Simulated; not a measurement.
**O started at a second open point in monoclinic HfO2, 97 atoms, charge −2**

Method: DFT, PBEsol, PAW, plane waves.

Command:

```sh
dft run in.yaml --threads 8 --pin off --max-ram 118750MiB --runs-dir r --events-out ev --progress --plain --backend cuda --devices 0, --max-vram 170GiB
```

The input less its lattice and atoms:

```yaml
crystal:
  symmetry: { detect: false }
kpoints:
  mp_grid: { grid: [1, 1, 1], shift: [0.25, 0.25, 0.25] }
hamiltonian:
  xc: pbesol
total_charge: -2
scf:
  occupations: { method: fermi_dirac, width: 0.01 }
relax:
  f_tol: 0.03
  max_steps: 80
  escape_saddle: false
  adjacent_minimum: "off"
output:
  forces: true
  eigenvalues: true
  populations: true
  charged_corrections: { epsilon: 18 }
```

Start:

```
Hf O
1.0
    10.19203    0.00000   -0.02812
     0.00000   10.35305    0.00000
    -1.73065    0.00000   10.39827
Hf O
32 65
Direct
  0.14075 0.02191 0.10491
  0.13966 0.01911 0.60212
  0.13737 0.52235 0.10295
  0.13756 0.51760 0.60279
  0.64304 0.02227 0.10436
  0.63853 0.02268 0.60488
  0.63863 0.52195 0.10458
  0.64156 0.52079 0.60393
  0.36130 0.27133 0.14427
  0.36042 0.26892 0.64385
  0.36205 0.77008 0.14247
  0.35840 0.77131 0.64760
  0.86301 0.27096 0.14375
  0.86498 0.27120 0.64475
  0.86391 0.77031 0.14502
  0.86282 0.77061 0.64964
  0.36449 0.48345 0.39600
  0.36430 0.47858 0.89521
  0.36311 0.97861 0.39435
  0.35924 0.97838 0.89612
  0.86359 0.48078 0.39347
  0.85919 0.47934 0.89453
  0.86311 0.97659 0.39625
  0.86311 0.97792 0.89466
  0.13763 0.22921 0.35742
  0.13735 0.22773 0.85343
  0.13711 0.72941 0.35471
  0.13898 0.72692 0.85524
  0.63451 0.22809 0.35407
  0.63766 0.22733 0.85049
  0.64080 0.72969 0.35430
  0.64344 0.72719 0.85319
  0.03441 0.16816 0.16939
  0.03733 0.17062 0.66948
  0.03512 0.66726 0.17008
  0.03485 0.66851 0.66851
  0.53547 0.17273 0.17134
  0.53637 0.16877 0.67073
  0.53332 0.66958 0.16992
  0.53251 0.66997 0.67190
  0.46032 0.41639 0.07730
  0.46470 0.42140 0.58256
  0.46494 0.91531 0.08225
  0.46739 0.91949 0.58046
  0.96292 0.41985 0.07919
  0.96648 0.41983 0.57940
  0.96332 0.91843 0.07657
  0.96231 0.92213 0.57964
  0.46412 0.33040 0.32837
  0.46249 0.33109 0.82803
  0.46741 0.83266 0.32836
  0.46264 0.83311 0.82669
  0.96047 0.32997 0.32962
  0.96879 0.33143 0.82657
  0.96547 0.83306 0.32988
  0.96724 0.83052 0.82683
  0.03771 0.08205 0.41970
  0.03209 0.08015 0.91911
  0.03238 0.58039 0.41674
  0.03080 0.58117 0.91712
  0.53899 0.08193 0.42233
  0.53583 0.08398 0.92318
  0.53752 0.58420 0.41981
  0.53757 0.58274 0.92066
  0.22005 0.37935 0.23623
  0.22436 0.38000 0.73991
  0.22137 0.88046 0.24244
  0.22460 0.88194 0.74140
  0.72137 0.37791 0.24047
  0.72200 0.37800 0.74046
  0.72413 0.87879 0.24066
  0.72474 0.87645 0.74148
  0.27464 0.12990 0.01183
  0.27561 0.12715 0.51098
  0.27919 0.62826 0.00905
  0.27382 0.62871 0.50833
  0.77456 0.13073 0.01042
  0.77591 0.12731 0.51043
  0.77631 0.62762 0.00951
  0.77573 0.63087 0.50645
  0.27986 0.12007 0.26135
  0.27689 0.12397 0.75732
  0.27626 0.62529 0.25991
  0.27962 0.62391 0.76352
  0.77537 0.12123 0.26005
  0.77644 0.11770 0.76003
  0.77611 0.62180 0.25992
  0.77619 0.62176 0.75934
  0.22120 0.37079 0.48872
  0.22473 0.37283 0.99011
  0.22111 0.87212 0.49095
  0.22485 0.86946 0.99087
  0.72607 0.37350 0.48992
  0.72092 0.37236 0.98473
  0.72363 0.87186 0.49333
  0.72427 0.87180 0.98776
  0.55825 0.27103 0.51208
```

Steps:

```csv
step,energy less the first (eV),largest force component (eV/Å)
start,0.000,4.023
1,-4.350,2.039
2,-5.735,1.174
3,-6.515,0.832
4,-7.031,0.480
5,-7.226,0.146
6,-7.235,0.033
7,-7.236,0.011
```

End:

```xyz
97
Lattice="10.1920 0.0000 -0.0281 0.0000 10.3531 0.0000 -1.7307 0.0000 10.3983" Properties=species:S:1:pos:R:3 pbc="T T T"
Hf    1.2438    0.2509    1.0190
Hf    0.3768    0.2567    6.2524
Hf    1.2309    5.4134    1.0363
Hf    0.4102    5.3652    6.2682
Hf    6.2926    0.2901    1.2089
Hf    5.3373    0.3254    6.2189
Hf    6.3421    5.3990    1.0560
Hf    5.4439    5.4118    6.2716
Hf    3.4342    2.8438    1.4824
Hf    2.8907    2.6652    6.6179
Hf    3.4487    7.9850    1.4411
Hf    2.5695    8.0103    6.6611
Hf    8.5110    2.8232    1.5320
Hf    7.6262    2.8319    6.6824
Hf    8.5182    8.0172    1.4852
Hf    7.6607    8.0122    6.6841
Hf    2.9675    5.0035    4.1009
Hf    2.1725    4.9332    9.2219
Hf    3.0144   10.0864    4.0077
Hf    2.2353   10.2341    9.2515
Hf    8.1055    4.9700    4.0881
Hf    7.2220    4.9664    9.2842
Hf    8.0657   10.1585    4.1206
Hf    7.2259   10.1435    9.2786
Hf    0.8221    2.3685    3.6602
Hf   -0.0531    2.4089    8.8179
Hf    0.7843    7.5580    3.6453
Hf   -0.0371    7.5679    8.8335
Hf    5.7560    2.3760    3.8300
Hf    5.0320    2.2961    8.9426
Hf    5.8956    7.5472    3.6724
Hf    5.0440    7.5854    8.8537
O     0.0561    1.7383    1.7629
O    -0.8404    1.7478    6.9516
O     0.0474    6.9282    1.7444
O    -0.7798    6.9146    6.9559
O     5.1328    1.8112    1.8835
O     3.9452    1.0629    7.5652
O     5.1784    6.9148    1.7234
O     4.3358    6.9967    6.9409
O     4.6262    4.3191    0.7393
O     3.6193    4.5331    6.0676
O     4.6020    9.5234    0.8360
O     3.7356    9.4531    5.8828
O     9.6954    4.3373    0.7824
O     8.8666    4.3279    5.9856
O     9.7162    9.5017    0.7566
O     8.8594    9.5009    5.9819
O     4.1119    3.5062    3.3912
O     3.3935    3.4441    8.5148
O     4.0957    8.4699    3.3809
O     3.3265    8.6620    8.5950
O     9.2878    3.4583    3.3841
O     8.3986    3.4790    8.5670
O     9.2694    8.6467    3.3680
O     8.4242    8.6420    8.5778
O    -0.3648    0.8718    4.3640
O    -1.2536    0.8889    9.5466
O    -0.3473    6.0314    4.3555
O    -1.2383    6.0572    9.5503
O     4.8772    0.5261    4.0886
O     3.7488    1.0685    9.9138
O     4.7516    6.0027    4.3428
O     3.8920    6.0304    9.5166
O     1.8462    3.9296    2.4325
O     1.0382    3.9260    7.6638
O     1.8682    9.1034    2.4101
O     1.0342    9.1171    7.6249
O     6.9526    3.9523    2.5001
O     6.0729    3.9565    7.6960
O     6.9569    9.0968    2.5085
O     6.1183    9.1506    7.6803
O     2.7840    1.3859    0.0638
O     1.9804    1.2924    5.2457
O     2.8107    6.5263    0.0444
O     1.9257    6.5532    5.2620
O     7.8951    1.3158    0.1317
O     7.0857    1.3161    5.3080
O     7.8973    6.5300    0.0809
O     7.0381    6.5269    5.2817
O     2.3730    1.2592    2.6528
O     1.4347    1.2795    7.8638
O     2.3437    6.4283    2.6490
O     1.5359    6.4440    7.8657
O     7.4581    1.2929    2.7357
O     6.5573    1.3210    7.8965
O     7.4692    6.4520    2.6797
O     6.6065    6.4567    7.8827
O     1.4576    3.8241    5.0375
O     0.5840    3.8823   10.2412
O     1.4166    9.0264    5.0292
O     0.6232    9.0730   10.2042
O     6.5885    3.9156    5.0914
O     5.6718    3.8352   10.3009
O     6.5371    8.9989    5.0951
O     5.6480    9.0499   10.2885
O     4.7112    2.2799    5.7189
```

Self-consistency was reached.

Time: 8.9 s of wall time on one NVIDIA GB200 with 8 processor threads, on a host shared with other runs; peak host memory 2 GiB.

How much energy did the relaxation gain, and which atom moved most?

7.24 eV in 7 steps, from a start with small random displacements (neighbours that lie too close to an added atom are first pushed off); atom 38 (O) moved 0.98 Å, the median atom 0.06 Å (drift of the whole cell removed).

The one k point has no symmetry partners, which can distort the end along one axis.
